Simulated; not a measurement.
**Calculated electrostatic potentials at the O nuclei for WO₃**

Cell: a structure deposited in the COD, ions relaxed with PBE at fixed cell.

Space group P4/ncc:1 (No. 130); a = 5.2885, c = 7.8626 Å.

```csv
site,Wyckoff,site symmetry,x,y,z
W,4c,4..,0.5000,0.0000,0.2818
O5,8f,..2,0.2117,0.7883,0.2500
O13,4c,4..,0.5000,0.0000,0.0056
```

One atom of each set is listed.

Level of theory: DFT, PBEsol, plane waves and PAW, scalar-relativistic, 420 eV cutoff, Γ-centred 5×5×3 k-points, Fermi–Dirac smearing 0.02 eV.

The potential at a nucleus is that of all electrons and the other nuclei. A higher potential binds the core electrons more strongly, so differences between sites of one element are the initial-state part of core-level shifts.

Task: Rank the O sites by the potential at the nucleus, lowest first, and give each against the lowest.
A. O5: 2 W at 1.91 Å, angle 163°
B. O13: 2 W at 1.76–2.17 Å, angle 180°

Result: A (0.00 V), B (0.23 V).

Timing: the run behind this (16 atoms in its input) took 8.3 s (wall time) on 4 threads of Intel Xeon Platinum 8259CL (Skylake/Cascade Lake), with a peak memory of 0.87 GiB. The host was shared with other jobs. The program was a development build.
